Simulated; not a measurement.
All numbers below come from an electronic-structure code, DFT PBE, scalar-relativistic, plane waves, PAW. All cells share a 420 eV cutoff and Γ-centred k meshes spaced about 0.3 Å⁻¹ or finer (0.25 for metals, 2π included). No spin polarisation in the final relaxations.

These are static total energies at zero pressure. All come from trial cells, and lower structures may exist.

Question: These unrelaxed guesses for B2N are each relaxed within their symmetry. Order them by the energy at which they end, lowest first.
1.

```xyz
6
Lattice="3.0000 0.0000 0.0000 0.0000 1.2750 7.0300 0.0000 -1.2750 7.0300" Properties=species:S:1:pos:R:3 pbc="T T T"
B     0.0000    0.0000    6.3397
B     0.0000    0.0000    1.4397
B     0.0000    0.0000   11.2396
B     0.0000    0.0000    9.5594
N     0.0000    0.0000    4.8999
N     0.0000    0.0000    0.0000
```

2.

```xyz
6
Lattice="2.7278 0.0000 0.0000 -1.3639 2.3623 0.0000 0.0000 0.0000 6.8715" Properties=species:S:1:pos:R:3 pbc="T T T"
B     0.0000    0.0000    6.0126
B     0.0000    0.0000    0.8589
B     0.0000    1.5749    3.7223
B     1.3639    0.7874    3.1492
N     0.0000    1.5749    5.4402
N     1.3639    0.7874    1.4313
```

3.

```xyz
6
Lattice="1.2750 -7.0300 0.0000 1.2750 7.0300 0.0000 0.0000 0.0000 3.0000" Properties=species:S:1:pos:R:3 pbc="T T T"
B     1.2750   -2.9695    0.0000
B     1.2750    6.1906    0.0000
B     1.2750    2.9695    0.0000
B     1.2750   -6.1906    0.0000
N     1.2750   -1.5297    0.0000
N     1.2750    1.5297    0.0000
```

Answer: 1 (ends in Amm2, 0 meV/atom), 3 (ends in Cmmm, 29 meV/atom), 2 (ends in P-3m1, 46 meV/atom).

Weakly bound directions are ill-defined at this level, which has no dispersion term (Amm2, Cmmm), and this can change margins and order among such cells. A magnetic state wasn't ruled out in cells without spin, among them P-3m1. With atoms moved at random, Amm2 (by 69 meV/atom) and Cmmm (by 5 meV/atom) fell into a lower structure. Without a clear test, and held by symmetry: P-3m1.

Some candidate types were left out of the draw beforehand, so a known form may be missing.

Cost: 6 of the runs behind this (PBE cell relaxation; inputs of 6 atoms) needed 4 to 44 s of wall time each (median 12 s), on one thread of AMD EPYC 9R45 (Zen 5). Launch command: `dft run input.yaml --threads 1 --pin off --max-ram 2560MiB --backend cpu --events-out ev --progress --plain --runs-dir out`. The hosts were shared, so the times are rough. The program was a development build.
